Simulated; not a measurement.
The calculation used DFT PBE, scalar-relativistic, plane waves, PAW. Settings: cutoff 420 eV, Γ-centred meshes spaced at most about 0.3 Å⁻¹, and about 0.25 Å⁻¹ or finer for metals (2π included), Gaussian smearing. No spin polarisation in the final relaxations.

These are static total energies at zero pressure.

Two relaxed structures of Ti3NO2:

A.

```xyz
6
Lattice="2.9735 0.0000 0.0000 -1.4868 2.5752 0.0000 0.0000 0.0000 7.6899" Properties=species:S:1:pos:R:3 pbc="T T T"
Ti    0.0000    1.7168    4.9871
Ti    1.4868    0.8584    2.7029
Ti    0.0000    0.0000    0.0000
N     0.0000    0.0000    3.8450
O     0.0000    1.7168    1.3341
O     1.4868    0.8584    6.3558
```

B.

```xyz
6
Lattice="-1.5104 1.5104 6.4787 1.5104 -1.5104 6.4787 1.5104 1.5104 -6.4787" Properties=species:S:1:pos:R:3 pbc="T T T"
Ti    0.0000    0.0000    8.4452
Ti    0.0000    0.0000    4.5122
Ti    0.0000    0.0000    0.0000
N     0.0000    0.0000    6.4787
O     0.0000    0.0000   10.7136
O     0.0000    0.0000    2.2439
```

Question: Which arrangement of the elements on these sites is preferred, and by what margin?

Answer: A is lower, by 8 meV/atom. The two share one framework of sites and differ in which element sits where. A has N and O ordered on rock salt sites, space group P-3m1 (No. 164), 9.8 Å³/atom and no gap on its mesh; B has N and O ordered on rock salt sites, space group I4/mmm (No. 139), 9.9 Å³/atom and no gap. Counting N or O atoms around Ti (for each partner element, those within 1.25 times its shortest distance or 1.15 times the sum of covalent radii, where it is the nearest in units of that sum or under 1.3), A and B both have Ti 6. In A, Ti on a site of symmetry 3m is surrounded by 3 N at 2.06 Å, 3 O at 2.20 Å and 9 Ti at 2.86–2.97 Å; N has 6 Ti at 2.06 Å; O has 6 Ti at 2.17–2.20 Å; 1 more site not described. In B, Ti on a site of symmetry 4mm has 1 N at 1.97 Å, 5 O at 2.15–2.27 Å and 8 Ti at 2.90–3.02 Å; N is surrounded by 2 Ti at 1.97 Å and 4 Ti at 2.14 Å; around O lie 6 Ti at 2.15–2.27 Å; 1 more site not described. Both come from invented guesses.

For metals, differences of a few meV/atom aren't resolved. In P-3m1, I4/mmm an odd number of electrons in the primitive cell allows no gap without spin; a larger cell or a magnetic state could open one. Cells relaxed within their symmetry can be saddle points.

Timing: of two of the runs behind this (PBE cell relaxation; inputs of 6 atoms), the shorter took 2.4 min of wall time and the longer 12 min, on one thread of Intel Xeon at 2.5 GHz (Skylake/Cascade Lake). Launch command: `dft run input.yaml --threads 1 --pin off --max-ram 2560MiB --backend cpu --events-out ev --progress --plain --runs-dir out`. The hosts were shared, and the program was a development build.
